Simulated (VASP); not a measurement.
# Pt: spin susceptibility from a Zeeman field

Pt, Fm-3m (no. 225), 1 atom in the cell. PBE, Zeeman field on the spins; PAW potentials Pt (PBE set).

BEXT (eV): 0.005.

## Input

INCAR.step1:
```
SYSTEM = Pt
  ALGO = Normal
  EDIFF = 1E-8
  ENCUT = 600
  GGA = PE
  ISMEAR = -5
  ISPIN = 2
  LASPH = .TRUE.
  LCHARG = .TRUE.
  LMAXMIX = 4
  LORBIT = 11
  LREAL = .FALSE.
  LWAVE = .FALSE.
  MAGMOM = 1*0
  NBANDS = 12
  NELM = 200
  PREC = Accurate
  SIGMA = 0.1
```

INCAR.step2, as INCAR.step1 but for:
```
- LCHARG = .TRUE.
+ BEXT = -0.005
+ ICHARG = 11
+ LCHARG = .FALSE.
```

INCAR.step3, as INCAR.step2 but for:
```
- BEXT = -0.005
+ BEXT = 0.005
```

INCAR.step4, as INCAR.step3 but for:
```
- BEXT = 0.005
- ICHARG = 11
+ BEXT = -0.005
+ ICHARG = 1
```

INCAR.step5, as INCAR.step4 but for:
```
- BEXT = -0.005
+ BEXT = 0.005
```

KPOINTS:
```
Automatic mesh
0
Gamma
  37 37 37
  0 0 0
```

POSCAR:
```
Pt
1.0
    0.0000000000      1.9609000000      1.9609000000
    1.9609000000      0.0000000000      1.9609000000
    1.9609000000      1.9609000000      0.0000000000
Pt
1
Direct
    0.0000000000      0.0000000000      0.0000000000
```

Commands (each step's output is kept before the next begins):
```
cat potpaw_PBE.64/Pt/POTCAR > POTCAR
cp INCAR.step1 INCAR
mpirun -np 4 vasp_std > vasp.out
cp INCAR.step2 INCAR
mpirun -np 4 vasp_std > vasp.out
cp INCAR.step3 INCAR
mpirun -np 4 vasp_std > vasp.out
cp INCAR.step4 INCAR
mpirun -np 4 vasp_std > vasp.out
cp INCAR.step5 INCAR
mpirun -np 4 vasp_std > vasp.out
```

## Result

- Spin response (muB per atom per eV): 10.56
- Stoner enhancement: 5.05
- Spin susceptibility (1e-6 emu per mole of atoms): 342

Spin moment in the field:

| BEXT (eV) | Density fixed (muB) | Density relaxed (muB) |
|---|---|---|
| -0.005 | 0.0105 | 0.0528 |
| 0.005 | -0.0105 | -0.0528 |

BEXT raises the spin-up levels and lowers the spin-down ones by its value.

Limits: Spin-orbit coupling isn't included.

VASP 6.6.1 took 765 s on 4 cores (Intel Xeon Platinum 8488C (Sapphire Rapids)), a shared host.
